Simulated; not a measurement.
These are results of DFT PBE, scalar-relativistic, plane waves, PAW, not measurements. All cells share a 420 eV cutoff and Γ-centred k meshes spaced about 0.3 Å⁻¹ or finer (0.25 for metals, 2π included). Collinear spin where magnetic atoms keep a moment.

Temperature and zero-point effects are left out.

Two relaxed structures of Ni₂GeO:

A. (no moments) Space group Pmm2 (No. 25), orthorhombic, a = 2.685 Å, b = 3.044 Å, c = 5.699 Å. Ni on its first site is surrounded by 4 O at 2.11 Å and 2 Ge at 2.48 Å; Ni on its second site is surrounded by 2 O at 2.11 Å and 4 Ge at 2.46 Å; Ge is surrounded by 6 Ni at 2.46–2.48 Å and 2 Ge at 2.68 Å; O is surrounded by 6 Ni at 2.11 Å.

B. (no moments) Space group P-6m2 (No. 187), hexagonal, a = 2.969 Å, c = 5.920 Å. Ni has 3 O at 2.15 Å, 3 Ge at 2.39 Å and 1 Ni at 2.60 Å; Ge is surrounded by 6 Ni at 2.39 Å; O is surrounded by 6 Ni at 2.15 Å.

Question: Which form is favoured at zero pressure, and by what margin per atom?

Answer: B is lower, by 53 meV/atom. A has space group Pmm2 (No. 25), 11.6 Å³/atom and no gap on its mesh; B has space group P-6m2 (No. 187), 11.3 Å³/atom and no gap. The denser one is the lower, and pressure would at first widen the difference. Both come from trial cells of a structure search, whose lowest cell (P1, 11.9 Å³/atom) lies 58 meV/atom below the lower of the two.

A magnetic state wasn't ruled out in cells without spin, among them Pmm2. No Hubbard U is applied to the 3d shell of Ni. Trial moments fell under 0.15 μB along the way in P-6m2; another start might hold them. With atoms moved at random, B (by 25 meV/atom) fell into a lower structure. A had no clear such test and can be a saddle point. Some structure types and database cells were kept out of the candidates from the start, so a known form may be missing.

Cost: 6 of the runs behind this (1 unconverged or failed) lasted 42 s to 5.9 min of wall time each (median 2.2 min), on 1 to 3 threads of Intel Xeon 6975P-C (Granite Rapids). Of these: PBE cell relaxation (4 runs, 4 to 8 atoms), 42 s to 5.9 min each on one thread; PBE phonon run, 3.3 min on 3 threads. Launch command of the longest: `dft run input.yaml --threads 1 --pin off --max-ram 2560MiB --backend cpu --events-out ev --progress --plain --runs-dir out`. This isn't a like-for-like benchmark. The hosts were shared with other jobs. The program was a development build.
